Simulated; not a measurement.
**YbFe2Si2: single run**

Launch command:

```bash
dft run input.yaml --threads 1 --pin off --max-ram 2560MiB --backend cpu --events-out ev --progress --plain --runs-dir out
```

The input file (plane waves):

```yaml
crystal:
  lattice:
    - [0.0, 3.80322491, 0.0]
    - [3.80322491, 0.0, 0.0]
    - [1.90161246, 1.90161246, -5.08156931]
  atoms:
    - { symbol: Si, position: [0.375, 0.375, 0.25] }
    - { symbol: Si, position: [0.625, 0.625, 0.75] }
    - { symbol: Fe, position: [0.75, 0.25, 0.5] }
    - { symbol: Fe, position: [0.25, 0.75, 0.5] }
    - { symbol: Yb, position: [0.0, 0.0, 0.0] }
  symmetry: { tolerance: 0.0003 }
kpoints:
  mp_grid: { grid: [5, 5, 5], shift: [0, 0, 0] }
magnetization:
  spin_polarized: false
scf:
  occupations: { method: fermi_dirac }
  mixing: { preconditioner: kerker }
  lower_state_search: standard
hamiltonian:
  pseudopotentials: { kind: paw }
  xc: pbe
basis:
  ecutwfc: 420
output:
  forces: true
  stress: true
  eigenvalues: true
```

Origin of the cell: a known structure type with other elements, at an estimated volume, so it need not be a known compound.

The smearing width isn't typed, so it takes its default of 0.1 eV.

Output (shortened):

```
Pseudopotentials: kind: paw
Pseudopotential: Si, paw, valence charge 4, recommended cutoff 420 eV (normal), Si.paw
Pseudopotential: Fe, paw, valence charge 16, recommended cutoff 420 eV (normal), Fe.paw
Pseudopotential: Yb, paw, valence charge 24, recommended cutoff 420 eV (normal), Yb.paw
Functional definition: PBE
  exchange = pbe_x(kappa = kappa, mu = beta*pi^2/3)
  correlation = pbe_c(beta = beta)
Crystal: 5 atoms, lattice volume = 73.502 Å³
Basis set: ecut = 420 eV, 1429 PW (Γ), exchange–correlation on 54×54×80 points (8 copies of the dense FFT grid, shifted against one another)
Bands: 39, of which v1, the nominal top of the filled ones, is band 32 counted from 1 (31 counted from 0)
Symmetry: 16 space group operations
Space group: I4/mmm (ITA 139), of the structure as read, at distance tolerance 1.3e-3 Å
[… 7 lines left out …]
Initial density: superposition of atomic densities (neutral atoms: chi_scale 0, normalization atom), corrected by the library's trained network
Functional: x = pbe(κ = 0.804, μ = 0.219515), c = pbe(β = 0.066725)
SCF iter   1: F=—  HF=-24030.347371 eV  Δρ=6.36e-3  dr2=2.69e-2
SCF iter   2: F=—  HF=-24030.417009 eV  Δρ=3.98e-2  dr2=1.27e0
SCF iter   3: F=—  HF=-24030.346257 eV  Δρ=7.95e-3  dr2=5.25e-2
SCF iter   4: F=—  HF=-24030.345034 eV  Δρ=1.70e-3  dr2=2.53e-3
SCF iter   5: F=—  HF=-24030.344967 eV  Δρ=2.39e-3  dr2=4.82e-3
SCF iter   6: F=—  HF=-24030.344921 eV  Δρ=1.63e-3  dr2=2.17e-3
SCF iter   7: F=—  HF=-24030.344858 eV  Δρ=2.47e-4  dr2=4.52e-5
SCF iter   8: F=—  HF=-24030.344840 eV  Δρ=1.45e-4  dr2=1.77e-5
SCF iter   9: F=—  HF=-24030.344840 eV  Δρ=2.31e-4  dr2=4.68e-5  recentre
SCF iter  10: F=—  HF=-24030.344839 eV  Δρ=1.00e-4  dr2=8.34e-6
SCF iter  11: F=—  HF=-24030.344839 eV  Δρ=6.09e-5  dr2=3.35e-6
SCF iter  12: F=—  HF=-24030.344839 eV  Δρ=2.86e-5  dr2=7.51e-7
SCF iter  13: F=-24030.344839 eV  HF=-24030.344839 eV  Δρ=3.38e-6  dr2=1.23e-8
SCF 1 converged in 13 iterations: F = -24030.344839 eV  dr2 = 1.23e-8
SCF converged after 13 iterations
Free energy (F): -24030.344839 eV
Harris-Foulkes:  -24030.344839 eV  (|F-HF|=1.27e-8)
Internal energy: -24030.056464 eV  (E = F + TS)
E sigma→0 (E₀):  -24030.200652 eV
Entropy (-TS):   -0.288375 eV (-57.675 meV/atom)
Fermi energy:    14.702741 eV
--- Per-component energies (eV) ---
  E_band       = -362.131623
  E_kinetic    = 1161.153844
  E_local      = -11146.785842  (includes V_loc(G=0)·N_el)
  E_nonlocal   = 1012.216161
  E_hartree    = 4844.967474
  E_xc         = -519.550055
  E_vxc        = -613.903873  (∫ρ·V_xc dr)
  E_paw        = -11098.338312  (= ΣΔE_a)
  E_vpaw       = -464.753266  (= ΣTr[D̂ρ^β])
  E_aug_tail   = 0.001955  (compensation charges beyond the density's cutoff)
  E_ewald      = -8283.721689
  E_smearing   = -0.288375  (= −TS)
  Σ components = -24030.344839   (vs F -24030.344839, Δ=0.00e0)
--- Forces (eV/Å), atoms counted from 1 ---
  atom   1  Si     0.000000     0.000000    -0.422864
  atom   2  Si    -0.000000    -0.000000     0.422864
  atom   3  Fe    -0.000000    -0.000000    -0.000000
  atom   4  Fe     0.000000     0.000000    -0.000000
  atom   5  Yb     0.000000    -0.000000     0.000000
  max |Σ_I F_I| component: 1.09e-16 eV/Å
--- Stress (GPa, compression-positive) ---
        3.182240       0.000000       0.000000
        0.000000       3.182240       0.000000
        0.000000       0.000000      -4.185600
  P = ⅓ Tr σ = 0.7263 GPa (7.263 kbar)
```

Caveats: f shells without a U or exact exchange are poorly placed; no spin polarisation, so a magnetic state may lie lower; no spin-orbit coupling, though heavy elements are present; the k mesh is coarse if the cell is a metal.

Time: 4.8 s on 1 thread of Arm Neoverse V1, on a shared host, peak memory 0.36 GiB, from the program's own first density.
